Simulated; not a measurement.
# La started on a Ga site next to Ga started on a La site in cubic perovskite LaGaO3, 40 atoms, charge 0

Computed with DFT, PBEsol, PAW, plane waves.

Command:

```sh
dft run in.yaml --threads 8 --pin off --max-ram 13300MiB --runs-dir r --events-out ev --progress --plain
```

The input less its lattice and atoms:

```yaml
crystal:
  symmetry: { detect: false }
kpoints:
  mp_grid: { grid: [1, 1, 1], shift: [0.25, 0.25, 0.25] }
hamiltonian:
  xc: pbesol
scf:
  occupations: { method: fermi_dirac, width: 0.01 }
relax:
  f_tol: 0.03
  max_steps: 80
  escape_saddle: false
  adjacent_minimum: "off"
output:
  forces: true
  eigenvalues: true
  populations: true
```

Start:

```
Ga La O
1.0
     7.72931    0.00000    0.00000
     0.00000    7.72931    0.00000
     0.00000    0.00000    7.72931
Ga La O
8 8 24
Cartesian
  0.0093 0.0157 7.6812
  1.9613 1.9317 5.8008
  1.9449 5.8055 1.9308
  1.9170 5.8167 5.7996
  5.8186 1.9174 1.9482
  5.8083 1.9518 5.8024
  5.8074 5.8128 1.9002
  5.8241 5.8114 5.8023
  7.7154 7.7080 3.8571
  0.0017 3.8609 0.0337
  7.7268 3.8982 3.8653
  3.8636 0.0116 7.7212
  3.8736 7.7201 3.8715
  3.8865 3.8899 0.0024
  3.8807 3.8598 3.8745
  1.9319 1.9247 1.9053
  1.9496 1.9035 0.0244
  1.9217 1.9478 3.8515
  1.9124 5.7237 0.0072
  1.9389 5.7663 3.8695
  5.8436 1.9452 7.7111
  5.8295 1.9079 3.8564
  5.8132 5.7627 7.7111
  5.8112 5.7715 3.8772
  0.0085 1.9549 1.9171
  0.0013 1.9216 5.8136
  7.7279 5.7959 1.9132
  0.0279 5.7817 5.8159
  3.8466 1.9171 1.9521
  3.8795 1.9333 5.8183
  3.8432 5.8322 1.9392
  3.8582 5.7908 5.7742
  1.9042 7.7279 1.9342
  1.9258 7.7181 5.8046
  1.9235 3.8421 1.9490
  1.9345 3.8421 5.8182
  5.7962 0.0086 1.9463
  5.8029 0.0199 5.7878
  5.8012 3.8911 1.9193
  5.7801 3.8930 5.7883
```

Steps:

```csv
step,energy less the first (eV),largest force component (eV/Å)
start,0.000,8.154
1,-4.115,2.706
2,-5.587,1.146
3,-6.334,1.689
4,-7.152,1.374
5,-8.095,0.805
6,-9.492,1.447
7,-11.323,1.663
8,-12.469,1.152
9,-13.178,1.185
10,-13.694,1.117
11,-14.033,0.249
12,-14.112,0.220
13,-14.134,0.051
14,-14.137,0.019
```

A structure on the way, about -11.32 eV from the start:

```xyz
40
Lattice="7.7293 0.0000 0.0000 0.0000 7.7293 0.0000 0.0000 0.0000 7.7293" Properties=species:S:1:pos:R:3 pbc="T T T"
Ga    7.4150    7.5437    7.1737
Ga    1.9510    1.9042    5.7500
Ga    1.9383    5.7181    1.9383
Ga    1.9814    5.8107    5.8416
Ga    5.7191    1.9543    1.9312
Ga    5.8258    1.9732    5.8374
Ga    5.8677    5.8614    1.9506
Ga    5.7789    5.7834    5.7861
La    0.0080    7.6244    3.9728
La    7.6749    4.1142    7.6930
La    7.6879    3.8713    3.9161
La    4.0286    7.6771    7.7230
La    3.9099    7.7091    3.8629
La    3.8590    3.9107    7.6973
La    3.7959    3.8244    3.7866
La    1.5548    1.6411    1.6026
O     2.7955    1.7771    7.4795
O     1.4142    2.0984    3.8882
O     1.9532    6.0164    0.0368
O     1.9000    5.3293    3.9394
O     5.4647    2.0206    0.0039
O     6.1492    1.8522    3.8962
O     5.9380    5.8039    0.0050
O     5.8218    5.8901    3.8928
O     7.4294    2.8482    1.8018
O     0.0431    1.8232    6.2876
O     0.0108    5.5085    2.0407
O     0.0120    6.0087    5.8708
O     3.8395    1.5544    2.2582
O     3.9113    1.9721    5.1971
O     3.9326    6.0327    1.8892
O     3.8982    5.7775    5.8348
O     1.9177    7.4676    2.6325
O     1.9944    7.7056    5.5459
O     2.2755    3.8393    1.6354
O     1.8350    3.8543    6.0601
O     6.1848    0.0673    1.9007
O     5.8928    0.0130    6.0036
O     5.2641    3.9220    1.9768
O     5.9077    3.8900    5.7855
```

End:

```
Ga La O
1.0
     7.72931    0.00000    0.00000
     0.00000    7.72931    0.00000
     0.00000    0.00000    7.72931
Ga La O
8 8 24
Direct
  0.97349 0.96736 0.95916
  0.25617 0.24478 0.75104
  0.23733 0.75385 0.25051
  0.24811 0.75151 0.75595
  0.74977 0.24896 0.24007
  0.74783 0.24996 0.74727
  0.75281 0.75194 0.24562
  0.74373 0.74311 0.74392
  0.00613 0.99389 0.53791
  0.97909 0.51424 0.99144
  0.98468 0.50201 0.48585
  0.52654 0.99273 0.99690
  0.50985 0.99408 0.50775
  0.50144 0.50534 0.99453
  0.47372 0.49658 0.48558
  0.21592 0.20561 0.20885
  0.35918 0.23557 0.96623
  0.19974 0.28714 0.51724
  0.20931 0.86417 0.02144
  0.23409 0.68509 0.51350
  0.71386 0.29026 0.98978
  0.80439 0.21144 0.50315
  0.74466 0.71901 0.99413
  0.75854 0.78790 0.49837
  0.96887 0.34012 0.23128
  0.01643 0.18599 0.84005
  0.99248 0.69960 0.25080
  0.99581 0.79124 0.77829
  0.51904 0.19088 0.27770
  0.50853 0.27181 0.67722
  0.50800 0.80382 0.24033
  0.49731 0.72159 0.75365
  0.23694 0.96787 0.36043
  0.28672 0.99341 0.71215
  0.28880 0.51583 0.21082
  0.22323 0.50945 0.81510
  0.84032 0.00466 0.16804
  0.73639 0.99767 0.77937
  0.68700 0.50498 0.27741
  0.78905 0.49794 0.72245
```

Self-consistency was reached.

Time: 65 s of wall time on 8 threads of a Neoverse-V2 processor, on a host shared with other runs; peak host memory 0.96 GiB.

Question: How much energy did the relaxation gain, and which atom moved most?

Answer: 14.14 eV in 14 steps, from a start with small random displacements (the gain also holds any tilting of the ideal host); atom 19 (O) moved 1.01 Å, the median atom 0.39 Å (drift of the whole cell removed).

The one k point has no symmetry partners, which can distort the end along one axis.
